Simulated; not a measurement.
What hybrid functionals make of TlBiTe2

```yaml
crystal:
  lattice:
    - [2.25672, 1.30292, 7.75108]
    - [-2.25672, 1.30292, 7.75108]
    - [0.00000, -2.60584, 7.75108]
  atoms:
    - { symbol: Tl, position: [0.50000, 0.50000, 0.50000] }
    - { symbol: Bi, position: [0.00000, 0.00000, 0.00000] }
    - { symbol: Te, position: [0.25721, 0.25721, 0.25721] }
    - { symbol: Te, position: [0.74279, 0.74279, 0.74279] }
```

All runs: unnamed code, plane waves and PAW, scalar-relativistic (no spin–orbit coupling), 4×4×4 k-mesh, Gaussian smearing of 0.05 eV, no spin polarisation. Semilocal reference PBE: gap 0.32 eV, pressure 1.9 GPa. The hybrids carry no U.

**Question.** How do gap and pressure depend on the exact exchange?

**Answer.** 
```json
{"functional": "PBE0-type hybrid with an exact-exchange fraction taken as 1/ε∞", "gap": "0.42 eV", "pressure (GPa)": "1.8", "cutoff (eV)": "420", "core-seconds": "640"}
{"functional": "HSE06-type hybrid with a screening parameter of 0.4 Å⁻¹", "gap": "0.45 eV", "pressure (GPa)": "1.1", "cutoff (eV)": "420", "core-seconds": "150"}
{"functional": "PBE0-type hybrid with an exact-exchange fraction of 0.05", "gap": "0.46 eV", "pressure (GPa)": "1.7", "cutoff (eV)": "420", "core-seconds": "140"}
{"functional": "wPBEh", "gap": "0.57 eV", "pressure (GPa)": "1.3", "cutoff (eV)": "420", "core-seconds": "150"}
{"functional": "r2SCANh", "gap": "0.81 eV", "pressure (GPa)": "1.1", "cutoff (eV)": "500", "core-seconds": "230"}
{"functional": "r2SCAN0-type hybrid with an exact-exchange fraction of 0.15", "gap": "0.95 eV", "pressure (GPa)": "0.9", "cutoff (eV)": "500", "core-seconds": "210"}
{"functional": "HSE06-type hybrid with an exact-exchange fraction of 0.45 and a screening parameter of 0.1 Å⁻¹", "gap": "1.25 eV", "pressure (GPa)": "-0.1", "cutoff (eV)": "420", "core-seconds": "180"}
{"functional": "CAM-B3LYP", "gap": "2.61 eV", "pressure (GPa)": "2.3", "cutoff (eV)": "420", "core-seconds": "200"}
```

In the PBE0 form the gap grows almost linearly with the exact-exchange fraction, by 0.28 eV for each tenth. The dielectric-dependent PBE0 form takes the fraction 0.034 = 1/ε∞, that is ε∞ = 29.2. On shared hosts the hybrid runs at the reference's cutoff took roughly 22 to 100 times the core time of the semilocal one on the same mesh, with some more bands.

Caveats: core times come from shared hosts and scatter; functionals with much or all of the long-range exchange (Hartree–Fock, LC-wPBE, CAM-B3LYP) overshoot the gaps of most solids, bar the widest; gaps are read on a coarse mesh; spin–orbit coupling, left out, matters for gaps this small, and the order of the bands may change along the rows; stress loosely converged.

Hardware for the timed runs behind this: 4 threads of Arm Neoverse V1. The machines were shared, and the program was a development build.
